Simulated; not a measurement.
# Al2CdS4: the cost of one run

All numbers below are computed with an electronic-structure code (DFT, r2SCAN, no spin polarisation, plane waves, PAW).

### Step 1. The structure

Symmetry: I-4, No. 82, tetragonal system. Conventional cell: a = 5.428 Å, b = 5.428 Å, c = 10.849 Å, α = 90.00°, β = 90.00°, γ = 90.00°. Cd (site symmetry -4) is surrounded by 4 S at 2.38 Å. Al (site symmetry -4) has 4 S at 2.38 Å as nearest neighbours. S (site symmetry 1) has 1 Cd at 2.38 Å and 2 Al at 2.38 Å as nearest neighbours.

Its coordinates follow in the input file.

The first density is read from a saved solution for the starting cell.

### Step 2. Relaxing

Contents of input.yaml:

```yaml
crystal:
  lattice:
    - [0.0, 5.428286, 0.0]
    - [5.428286, 0.0, 0.0]
    - [2.714143, 2.714143, -5.424349]
  atoms:
    - { symbol: Cd, position: [0.0, 0.0, 0.0] }
    - { symbol: Al, position: [0.5, 0.5, 0.0] }
    - { symbol: Al, position: [0.75, 0.25, 0.5] }
    - { symbol: S, position: [0.37, 0.39, 0.74] }
    - { symbol: S, position: [0.61, 0.11, 0.26] }
    - { symbol: S, position: [0.89, 0.87, 0.74] }
    - { symbol: S, position: [0.13, 0.63, 0.26] }
  symmetry: { tolerance: 0.0003 }
kpoints:
  mp_grid: { grid: [4, 4, 4], shift: [0, 0, 0] }
magnetization:
  spin_polarized: false
scf:
  occupations: { method: fermi_dirac }
  lower_state_search: "off"
hamiltonian:
  pseudopotentials: { kind: paw }
  xc: r2scan
basis:
  ecutwfc: 500
  fft_grid_basis: typed
relax:
  max_steps: 60
output:
  forces: true
  stress: true
  eigenvalues: true
  bader: true
  populations: true
  elf: true
  write_potential: true
  volumetric_format: npy
  dos:
    e_range: [-12, 8]
    de: 0.05
    projected: { site_lists: { Al: [Al], Cd: [Cd], S: [S] } }
  write_density: true
checkpoint:
  read: saved_state
```

Run with:

```sh
$ dft run input.yaml --threads 2 --pin off --max-ram 3584MiB --backend cpu --events-out ev --progress --plain --runs-dir out
```

What time and memory should one allow on 2 threads of Arm Neoverse V1, shared host?

About 88 s, with a peak of 0.74 GiB.
